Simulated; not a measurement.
Theory: DFT PBE, scalar-relativistic, plane waves, PAW. All cells share a 420 eV cutoff and Γ-centred k meshes spaced at most about 0.3 Å⁻¹ (about 0.25 or finer for metals, 2π included). No spin polarisation.

Temperature and zero-point effects are left out.

Compare these two cells of LiSc2AlN2, each relaxed at this level.

A.

```xyz
6
Lattice="3.2659 0.0000 0.0000 -1.6330 2.8284 0.0000 0.0000 0.0000 10.0926" Properties=species:S:1:pos:R:3 pbc="T T T"
Li    0.0000    0.0000    5.0463
Sc    0.0000    1.8856    7.3088
Sc    1.6330    0.9428    2.7838
Al    0.0000    0.0000    0.0000
N     0.0000    1.8856    3.5557
N     1.6330    0.9428    6.5369
```

B.

```xyz
6
Lattice="3.7715 0.0000 0.0000 0.0000 3.7715 0.0000 0.0000 0.0000 6.3908" Properties=species:S:1:pos:R:3 pbc="T T T"
Li    0.0000    0.0000    3.1954
Sc    1.8858    1.8858    5.0505
Sc    1.8858    1.8858    1.3403
Al    0.0000    0.0000    0.0000
N     1.8858    0.0000    0.0000
N     0.0000    1.8858    0.0000
```

Question: Which form is favoured at zero pressure, and by what margin per atom?

Answer: A is lower, by 81 meV/atom. A has space group P-3m1 (No. 164), 15.5 Å³/atom and no gap on its mesh; B has space group P4/mmm (No. 123), 15.2 Å³/atom and no gap. Counting N atoms around Al, Li and Sc (those within 1.25 times the shortest such distance or 1.15 times the sum of covalent radii; the shortest distance is added where it is long for a bond), A has Li 6 from 2.4 Å, Sc 3, Al 6 from 4.0 Å and B has Li 8 from 3.7 Å, Sc 4, Al 4. Both come from invented guesses. The lowest form computed isn't among them: it has space group I4/mmm (No. 139), 13.4 Å³/atom and lies 189 meV/atom below the best shown.

Cells relaxed within their symmetry can be saddle points. Some candidate types were left out of the draw beforehand, so a known form may be missing.
